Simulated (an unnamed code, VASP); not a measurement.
## Mg: VASP beside the unnamed code

```
CELL_PARAMETERS angstrom
-3.48144 0.00000 -3.48144
-3.48144 -3.48144 0.00000
-6.96288 3.48144 3.48144
ATOMIC_POSITIONS crystal
Mg 0.62500 0.62500 0.12500
Mg 0.12500 0.12500 0.62500
Mg 0.25000 0.25000 0.25000
Mg 0.75000 0.75000 0.75000
Mg 0.87500 0.87500 0.37500
Mg 0.37500 0.37500 0.87500
```

Alike in both runs: task single point; functional PBE; k mesh 6 × 6 × 6; occupations gaussian, width 0.2 eV; no spin polarisation.

```csv
,VASP,unnamed code
version,VASP 6.6.1,unnamed code
potentials or method,"VASP PAW PBE potentials, release 64 (Mg)","scalar-relativistic, plane waves, PAW"
plane-wave cutoff (eV),520,420
valence electrons in the cell,12,60
```

```csv
,VASP,unnamed code,unnamed code less VASP
gap on the k mesh at the Fermi level (eV),none,none,-
pressure (GPa),0.0,0.0,+0.06
rms of the force components (eV/Å),0.013,0.013,0.0000
```

A gap of «none» marks a metal or a gap that the smearing closes. The functional is the same, so the differences come from potentials, cutoffs and numerics. The two sets of potentials don't hold the same shells in valence.

Caveats: the run breaks the cell's symmetry a little (VASP).

Time and hardware:

- unnamed code: 5.7 s of wall time on 1 thread of an Arm Neoverse V2, started by `dft run input.yaml --threads 1 --pin off --max-ram 2048MiB --backend cpu --events-out ev --progress --plain --runs-dir out`.

Each time is that of a single run on a host shared with other jobs, which can slow it. A run may also have computed things that aren't shown. The unnamed code was a development build. These times show the scale of the cost.
